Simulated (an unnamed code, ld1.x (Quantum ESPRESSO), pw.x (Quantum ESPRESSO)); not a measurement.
## Equation-of-state test of one ultrasoft potential (magnesium)

Mg (Z = 12), ultrasoft, made with ld1.x (Quantum ESPRESSO) 7.5 (PBEsol, scalar-relativistic). Core [Ne], reference 3s2 3p0. Waves: 3s (bound): rcut 1.65, rcutus 2.10 bohr; 3s channel at 3.35 Ry: rcut 1.65, rcutus 2.10 bohr; 3p (bound, empty): rcut 1.85, rcutus 2.40 bohr; 3p channel at 0.6 Ry: rcut 1.85, rcutus 2.40 bohr; 3d channel at 0.05 Ry: rcut 1.50, rcutus 2.00 bohr. Local part: all-electron potential smoothed inside 1.50 bohr (lloc = -1). Core correction: a·sin(br)/r model core inside 1.05 bohr. Augmentation charge: PSQ, inside the norm-conserving radii.

Crystal test: diamond Mg in pw.x 7.5, no spin, 8³ k-points, Fermi–Dirac smearing 0.01 Ry, cutoffs 40/320 Ry. The reference is all-electron LAPW (unnamed code) with the same functional, mesh and smearing; V0 and B0 come from Birch–Murnaghan fits to the pressures at five volumes. Errors are pseudo minus all-electron; Δ is the rms difference of the E(V) curves that follow from these fits, minima aligned, over ±6 % about the mean V0. Mesh and smearing are coarse, so the numbers serve the comparison and aren't converged zero-temperature values; the lattice is a test structure that the element need not adopt.

| V (Å³/atom) | P all-electron (GPa) | P pseudo (GPa) |
| --- | --- | --- |
| 37.049 | 0.66 | 0.68 |
| 38.024 | 0.30 | 0.32 |
| 38.999 | -0.01 | 0.01 |
| 39.974 | -0.29 | -0.27 |
| 40.949 | -0.54 | -0.51 |

All-electron: a0 = 6.780 Å (V0 = 38.96 Å³/atom), B0 = 11.9 GPa.

Pseudopotential: mean pressure error (GPa): +0.02; a0 (Å): 6.784; a0 error (%): +0.06; B0 error (%): -1.3; Δ (meV/atom): 0.2.

Question: At the middle volume, how do free energy and pressure move when the wave cutoff is lowered (ecutrho held at 320 Ry)?

Answer:

```
cutoff (Ry)  shift of F (meV/atom)  shift of P (GPa)
         18                   +0.5             -0.01
         24                   +0.2             +0.00
         32                   +0.0             -0.00
```

The run at the middle volume (29 k-points, 7 iterations) took about 13 s on one core of a shared host (Intel(R) Xeon(R) Platinum 8375C CPU @ 2.90GHz, 64 threads, 248 GiB, load 29).
